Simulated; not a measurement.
GdP in the rocksalt structure

Computed with an electronic-structure code (plane waves, PAW, 500 eV cutoff): r²SCAN, scalar-relativistic, collinear spin, Γ-centred 10×10×10 mesh, 0.05 eV Gaussian smearing; PAW files: the program's generated set soft_2.

```cif
data_structure
_symmetry_space_group_name_H-M 'P 1'
_symmetry_Int_Tables_number 1
_cell_length_a 4.0596
_cell_length_b 4.0596
_cell_length_c 4.0596
_cell_angle_alpha 60.000
_cell_angle_beta 60.000
_cell_angle_gamma 60.000
_cell_volume 47.31
loop_
_atom_site_label
_atom_site_type_symbol
_atom_site_fract_x
_atom_site_fract_y
_atom_site_fract_z
_atom_site_occupancy
Gd1 Gd 0.50000 0.50000 0.50000 1
P1 P 0.00000 0.00000 0.00000 1
```

The cell was built from a prototype; rock salt is the usual structure of such lanthanide and actinide compounds.

Magnetic state: ferromagnetic, site spin moments Gd 7.00; P -0.11 μB.

Path: Γ–X–U | K–Γ–L–W–X, with Γ = (0.000, 0.000, 0.000), X = (0.500, 0.000, 0.500), U = (0.625, 0.250, 0.625), K = (0.375, 0.375, 0.750), L = (0.500, 0.500, 0.500), W = (0.500, 0.250, 0.750) in reciprocal vectors of the calculation's cell.

Bands as a text map, energy in eV from the Fermi level (dashes), each leg drawn with the same width, + spin up, o spin down, # both:
```
  2.86 |o++ ++     ooooo  + o ooo+o +        ++++  oo   
  2.57 | oo#oooooooooooo    +#o  o +             ooooooo
  2.29 |oo#oooooooooooooooo#oo#o#oo#ooooooooooooo#oooooo
  2.00 |#+              +ooo##o#oo+ oooooooooooooo      
  1.71 | o              o   o#   +oo             o+     
  1.43 |+ o           ##      +++                 o     
  1.14 | + o         #                             #    
  0.86 |  +        o#                                   
  0.57 |+  +o     o+           +                    #   
  0.29 | +   o   o+           + +                    o  
  0.00 |----+-ooo+-----------------------------------+oo
 -0.29 |o#+  +  +            +ooo+                    + 
 -0.57 |  o#++++++           #   #                    ++
 -0.86 | o  oooo#o#+        ##   o#                  ##o
 -1.14 |         # o#        o                      ##  
 -1.43 |          #  ###   ##     +#               o#   
 -1.71 |  #        #    # ##      o #       oo   oo#    
 -2.00 |            # ooo## #        #oooo####ooo##     
 -2.29 |      ooooooo#  ++         #  ++++++++#### ooooo
 -2.57 |   #  ++++++++##                     o+   ++++++
 -2.86 |    o#          o  #                 +          
 -3.14 |    +           +           #       #           
 -3.43 |                 ##                o            
 -3.71 |                             o    o+            
 -4.00 |                             +o oo+             
 -4.29 |                              +#++              
 -4.57 |                                                
 -4.86 |++++++++++++++++++++++++++++++++++++++++++++++++
        Γ      X      UK       Γ       L       W       X
```

(1) By these bands, is it a metal or an insulator, and if it has a gap, where are the band edges on this path?

Answer:

(1) A metal: bands cross the Fermi level.

Formal charges Gd³⁺, P³⁻ leave Gd³⁺ with an open 4f⁷ shell. The run still finds no gap: within 0.1 eV of the Fermi level the projected states are 50 % P 3p, 49 % Gd 5d.

Cost: 29 s on 2 threads of Intel(R) Xeon(R) Platinum 8488C (Sapphire Rapids), with other jobs on the host, peak memory 0.59 GiB.

Without a U the 4f levels of Gd lie too near the Fermi level, so their share of the states there, and what hangs on it, is overstated. Spin–orbit coupling, which matters for such heavy elements, is left out. The run wasn't fully tested for a lower electronic state. Site moments are of spin, integrated over atomic spheres. The moments were started parallel, and the real magnetic order may be another.
